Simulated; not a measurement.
# ZnP (P1): convergence with k mesh

Aim: find how far k mesh must go before the results for ZnP settle, at PBE. This setting moves, with any that are tied to it; all else stays.

Program: an electronic-structure code. These are calculated values, not measurements. Logs are shortened: lines on timing, memory, paths and dates and some standing lists are left out, and cuts for length are marked.

**1. The cell of the first run**

The typed cell holds 2 atoms: a = 3.658 Å, b = 3.658 Å, c = 3.658 Å, α = 108.83°, β = 108.83°, γ = 110.76°.

The cell was built by a generator and needn't be a form met in nature.

The cell isn't the ideal one: atoms moved at random, drawn with an rms of 0.05 Å.

**2. With k mesh 3 × 3 × 3**

Contents of input.yaml:

```yaml
crystal:
  lattice:
    - [-2.1284683, 2.1284683, 2.0780597]
    - [2.1284683, -2.1284683, 2.0780597]
    - [2.1284683, 2.1284683, -2.0780597]
  atoms:
    - { symbol: Zn, position: [0.496422, 0.509621, 0.004066] }
    - { symbol: P, position: [-0.00387, -0.009562, -0.008377] }
hamiltonian:
  xc: pbe
  pseudopotentials: { kind: nc }
kpoints:
  mp_grid: { grid: [3, 3, 3] }
scf:
  occupations: { method: gaussian, width: 0.1 }
output:
  forces: true
  stress: true
  eigenvalues: true
```

Potentials or basis: NC.

Started as:

```bash
$ dft run input.yaml --threads 2 --pin off --max-ram 5632MiB --backend cpu --events-out ev --progress --plain --runs-dir out
```

Log:

```text
Warning: RAYON_NUM_THREADS=2 ignored (pool sized by the plan → 2); use --threads N
Engine: dft, aarch64-unknown-linux-gnu
Pseudopotentials: kind: nc
Pseudopotential: Zn, nc, valence charge 20, recommended cutoff 1142.878222 eV (normal), Zn.nc.paw
Pseudopotential: P, nc, valence charge 5, recommended cutoff 598.650497 eV (normal), P.nc.paw
Functional definition: PBE
  parameter kappa = 0.804
  parameter beta = 0.06672455060314922
  exchange = pbe_x(kappa = kappa, mu = beta*pi^2/3)
  correlation = pbe_c(beta = beta)
Crystal: 2 atoms, lattice volume = 37.658 Å³
Basis set: ecut = 1142.878222 eV, 3279 PW (Γ), exchange–correlation on 90×90×90 points (8 copies of the dense FFT grid, shifted against one another)
Bands: 17, of which v1, the nominal top of the filled ones, is band 13 counted from 1 (12 counted from 0)
Symmetry: 1 space group operations
Space group: P1 (ITA 1), of the structure as read, at distance tolerance 3.4e-5 Å
k-points: 14 of 27 (time reversal used)
Non-local potential: Zn, projectors of the file, l = 0: 2, l = 1: 2, l = 2: 2, l = 3: 1
Non-local potential: P, projectors of the file, l = 0: 2, l = 1: 2, l = 2: 2
Initial density: superposition of atomic densities (chi_scale 0.1, normalization cell, long waves kept (reshape's long-wave potential 0.00 eV rms))
Initial wavefunctions: pseudopotential atomic-orbital guess
Functional: x = pbe(κ = 0.804, μ = 0.2195149727645171), c = pbe(β = 0.06672455060314922)
SCF iter   1: F=—  HF=-5874.478114 eV  |F-HF|=—  |Δ(HF+E_count)|=         —  Δρ=3.76e-2  dr2=5.75e-1  ethr=3.10e-3  ⟨swp⟩=6.3  Hψ=1404  notcnv=0
preconditioner: auto → none  [insulator: Δε(μ)=0.313 eV  Ē_g=11.759 eV  σ=0.100 eV  W_gap=0.93  n_scr=12 (ndim 8)  ℏωp=24.9 eV  f_vac=0.000  D(μ)=1.08/eV (n_scr^D=12)  ε∞_Penn≈5.5]
SCF iter   2: F=—  HF=-5874.305755 eV  |F-HF|=—  |Δ(HF+E_count)|=   1.72e-1  Δρ=2.00e-2  dr2=6.30e-2  ethr=2.30e-3  ⟨swp⟩=3.3  Hψ=513  notcnv=0
SCF iter   3: F=—  HF=-5874.294833 eV  |F-HF|=—  |Δ(HF+E_count)|=   1.09e-2  Δρ=6.83e-3  dr2=9.21e-3  ethr=2.52e-4  ⟨swp⟩=2.9  Hψ=539  notcnv=0
SCF iter   4: F=—  HF=-5874.293774 eV  |F-HF|=—  |Δ(HF+E_count)|=   1.06e-3  Δρ=2.15e-3  dr2=5.75e-4  ethr=3.68e-5  ⟨swp⟩=2.1  Hψ=324  notcnv=0
SCF iter   5: F=—  HF=-5874.293805 eV  |F-HF|=—  |Δ(HF+E_count)|=   3.09e-5  Δρ=3.32e-4  dr2=1.18e-5  ethr=2.30e-6  ⟨swp⟩=2.6  Hψ=384  notcnv=0
SCF iter   6: F=—  HF=-5874.293903 eV  |F-HF|=—  |Δ(HF+E_count)|=   9.83e-5  Δρ=3.53e-5  dr2=3.27e-7  ethr=4.72e-8  ⟨swp⟩=2.2  Hψ=402  notcnv=0
SCF iter   7: F=-5874.293903 eV  HF=-5874.293903 eV  |F-HF|=8.20e-9  |Δ(HF+E_count)|=   6.50e-8  Δρ=8.54e-6  dr2=2.20e-8  ethr=4.00e-10  ⟨swp⟩=8.0  Hψ=1242  notcnv=0
SCF 1 converged in 7 iterations: F = -5874.293903 eV  dr2 = 2.20e-8
SCF converged after 7 iterations
Free energy (F): -5874.293903 eV
Harris-Foulkes:  -5874.293903 eV  (|F-HF|=8.20e-9)
Internal energy: -5874.288678 eV  (E = F + TS)
E sigma→0 (E₀):  -5874.291290 eV
Entropy (-TS):   -0.005225 eV (-2.613 meV/atom)
Fermi energy:    9.302853 eV
--- Per-component energies (eV) ---
  E_band       = -626.052715
  E_kinetic    = 2581.779878
  E_local      = -6128.965647  (includes V_loc(G=0)·N_el)
  E_nonlocal   = -1272.950290
  E_hartree    = 2471.825270
  E_xc         = -667.050254
  E_vxc        = -749.566094  (∫ρ·V_xc dr)
  E_ewald      = -2858.927635
  E_smearing   = -0.005225  (= −TS)
  E_closure    = 0.000000  (closes the sum)
  Σ components = -5874.293903   (vs F -5874.293903, Δ=0.00e0)
--- Forces (eV/Å), atoms counted from 1 ---
  atom   1  Zn     0.45462037    -0.09474568    -0.46497629
  atom   2  P     -0.45461187     0.09474413     0.46496995
  max |Σ_I F_I| component: 8.50e-6 eV/Å
--- Stress (GPa, compression-positive) ---
       -2.306724      -0.076930      -0.067765
       -0.076930      -2.405138       0.013889
       -0.067765       0.013889      43.976591
  P = ⅓ Tr σ = 13.0882 GPa (130.882 kbar)
--- Band table (eV; the first three rows and the last of 14) ---
  k-point 0: bands = ["-117.6566", "-71.9385", "-71.7647", "-71.7629", "-3.6824", "1.1792", "1.1848", "1.2104", "1.4688", "1.6118", "7.2274", "9.7767", "9.7812", "12.4578", "16.3721", "16.5118", "16.8718"]
  k-point 1: bands = ["-117.6566", "-71.9385", "-71.7649", "-71.7630", "-2.8405", "1.1440", "1.3207", "1.4020", "1.6030", "1.6504", "5.5842", "6.3327", "9.6613", "10.7842", "15.3164", "15.9574", "17.6122"]
  k-point 2: bands = ["-117.6566", "-71.9387", "-71.7648", "-71.7630", "-2.2713", "0.7632", "1.0901", "1.1222", "1.5492", "1.5860", "4.1740", "9.0703", "9.4099", "11.9266", "12.5113", "16.2181", "18.5308"]
  k-point 13: bands = ["-117.6566", "-71.9386", "-71.7649", "-71.7631", "-2.2289", "1.2804", "1.3158", "1.4858", "1.5464", "2.0958", "5.3248", "6.2033", "6.6770", "9.5899", "14.7547", "16.9676", "18.5804"]
```

Wall time 1.3 s (2 threads of Arm Neoverse V2, shared host); peak memory 0.29 GiB.

What came out:

- Free energy: -5874.2939 eV
- Pressure: 13.1 GPa
- Largest force: 0.657 eV/Å
- Band gap on the k mesh: none (metal or under the smearing width)

**3. With k mesh 4 × 4 × 3**

Edit input.yaml of step 2 so:

```diff
@@ -12,3 +12,3 @@
 kpoints:
-  mp_grid: { grid: [3, 3, 3] }
+  mp_grid: { grid: [4, 4, 3] }
 scf:
```

Potentials or basis: NC.

Started as:

```bash
$ dft run input.yaml --threads 2 --pin off --max-ram 5632MiB --backend cpu --events-out ev --progress --plain --runs-dir out
```

It took 2.4 s on 2 threads of Arm Neoverse V2, shared host; peak memory 0.3 GiB.

What came out:

- Free energy: -5874.4951 eV
- Pressure: 12.3 GPa
- Largest force: 0.607 eV/Å
- Band gap on the k mesh: none (metal or under the smearing width)

**4. With k mesh 4 × 4 × 4**

Edit input.yaml of step 3 so:

```diff
@@ -12,3 +12,3 @@
 kpoints:
-  mp_grid: { grid: [4, 4, 3] }
+  mp_grid: { grid: [4, 4, 4] }
 scf:
```

Started as:

```bash
$ dft run input.yaml --threads 2 --pin off --max-ram 5632MiB --backend cpu --events-out ev --progress --plain --runs-dir out
```

Run time: 3.3 s. Hardware: 2 threads of Arm Neoverse V2, shared host; peak memory 0.32 GiB.

What came out:

- Free energy: -5874.5783 eV
- Pressure: 12.0 GPa
- Largest force: 0.595 eV/Å
- Band gap on the k mesh: none (metal or under the smearing width)

**5. With k mesh 5 × 5 × 5**

Edit input.yaml of step 4 so:

```diff
@@ -12,3 +12,3 @@
 kpoints:
-  mp_grid: { grid: [4, 4, 4] }
+  mp_grid: { grid: [5, 5, 5] }
 scf:
```

Started as:

```bash
$ dft run input.yaml --threads 2 --pin off --max-ram 5632MiB --backend cpu --events-out ev --progress --plain --runs-dir out
```

It took 5.3 s on 2 threads of Arm Neoverse V2, shared host; peak memory 0.36 GiB.

Results:

```yaml
Free_energy: -5874.6043 eV
Pressure: 11.7 GPa
Largest_force: 0.585 eV/Å
Band_gap_on_the_k_mesh: none (metal or under the smearing width)
```

**6. With k mesh 7 × 7 × 6**

Edit input.yaml of step 5 so:

```diff
@@ -12,3 +12,3 @@
 kpoints:
-  mp_grid: { grid: [5, 5, 5] }
+  mp_grid: { grid: [7, 7, 6] }
 scf:
```

Potentials or basis: NC.

Started as:

```bash
$ dft run input.yaml --threads 2 --pin off --max-ram 5632MiB --backend cpu --events-out ev --progress --plain --runs-dir out
```

Wall time 12 s (2 threads of Arm Neoverse V2, shared host); peak memory 0.48 GiB.

Results (log left out):

```
Free energy            : -5874.5857 eV
Pressure               : 11.7 GPa
Largest force          : 0.581 eV/Å
Band gap on the k mesh : none (metal or under the smearing width)
```

**7. With k mesh 8 × 8 × 8**

Edit input.yaml of step 6 so:

```diff
@@ -12,3 +12,3 @@
 kpoints:
-  mp_grid: { grid: [7, 7, 6] }
+  mp_grid: { grid: [8, 8, 8] }
 scf:
```

Started as:

```bash
$ dft run input.yaml --threads 2 --pin off --max-ram 5632MiB --backend cpu --events-out ev --progress --plain --runs-dir out
```

It took 20 s on 2 threads of Arm Neoverse V2, shared host; peak memory 0.65 GiB.

The run converged. Its results:

```yaml
Free_energy: -5874.5665 eV
Pressure: 12.0 GPa
Largest_force: 0.578 eV/Å
Band_gap_on_the_k_mesh: none (metal or under the smearing width)
```

**8. With k mesh 10 × 10 × 10**

Edit input.yaml of step 7 so:

```diff
@@ -12,3 +12,3 @@
 kpoints:
-  mp_grid: { grid: [8, 8, 8] }
+  mp_grid: { grid: [10, 10, 10] }
 scf:
```

Started as:

```bash
$ dft run input.yaml --threads 2 --pin off --max-ram 5632MiB --backend cpu --events-out ev --progress --plain --runs-dir out
```

Run time: 39 s. Hardware: 2 threads of Arm Neoverse V2, shared host; peak memory 1 GiB.

Results (log left out):

```yaml
Free_energy: -5874.5509 eV
Pressure: 12.0 GPa
Largest_force: 0.579 eV/Å
Band_gap_on_the_k_mesh: none (metal or under the smearing width)
```

**9. With k mesh 12 × 12 × 12**

Edit input.yaml of step 8 so:

```diff
@@ -12,3 +12,3 @@
 kpoints:
-  mp_grid: { grid: [10, 10, 10] }
+  mp_grid: { grid: [12, 12, 12] }
 scf:
```

Potentials or basis: NC.

Started as:

```bash
$ dft run input.yaml --threads 2 --pin off --max-ram 5632MiB --backend cpu --events-out ev --progress --plain --runs-dir out
```

It took 67 s on 2 threads of Arm Neoverse V2, shared host; peak memory 1.6 GiB.

Results (log left out):

```
Free energy            : -5874.5528 eV
Pressure               : 11.9 GPa
Largest force          : 0.579 eV/Å
Band gap on the k mesh : none (metal or under the smearing width)
```

**10. With k mesh 15 × 15 × 14**

Edit input.yaml of step 9 so:

```diff
@@ -12,3 +12,3 @@
 kpoints:
-  mp_grid: { grid: [12, 12, 12] }
+  mp_grid: { grid: [15, 15, 14] }
 scf:
```

Started as:

```bash
$ dft run input.yaml --threads 2 --pin off --max-ram 5632MiB --backend cpu --events-out ev --progress --plain --runs-dir out
```

It took 2 min on 2 threads of Arm Neoverse V2, shared host; peak memory 2.6 GiB.

It converged, with:

```yaml
Free_energy: -5874.5562 eV
Pressure: 11.8 GPa
Largest_force: 0.583 eV/Å
Band_gap_on_the_k_mesh: none (metal or under the smearing width)
```

**11. Result**

| k mesh | energy less the tightest run, at zero smearing (meV/atom) | pressure (GPa) | largest force (eV/Å) | SCF cycles | CPU time (s) | peak memory (GiB) |
| --- | --- | --- | --- | --- | --- | --- |
| 3 × 3 × 3 | 130.29 | 13.09 | 0.657 | 7 | 2.5 | 0.29 |
| 4 × 4 × 3 | 32.13 | 12.35 | 0.607 | 8 | 4.6 | 0.3 |
| 4 × 4 × 4 | -8.73 | 11.99 | 0.595 | 7 | 6.5 | 0.32 |
| 5 × 5 × 5 | -22.69 | 11.73 | 0.585 | 8 | 10 | 0.36 |
| 7 × 7 × 6 | -14.85 | 11.74 | 0.581 | 8 | 23 | 0.48 |
| 8 × 8 × 8 | -5.63 | 12.03 | 0.578 | 8 | 40 | 0.65 |
| 10 × 10 × 10 | 2.89 | 12.02 | 0.579 | 8 | 78 | 1 |
| 12 × 12 × 12 | 2.13 | 11.87 | 0.579 | 8 | 130 | 1.6 |
| 15 × 15 × 14 | 0.00 | 11.81 | 0.583 | 8 | 240 | 2.6 |

Against the tightest run, the pressure stays within 0.1 GPa from 12 × 12 × 12 on; the largest force stays within 0.005 eV/Å from 10 × 10 × 10 on. Not settled before the last step: the energy (to 1 meV/atom). Meshes of other sizes hit other points, so gaps and Fermi surfaces needn't settle smoothly. The tightest run that finished is the yardstick and may itself not be fully converged.
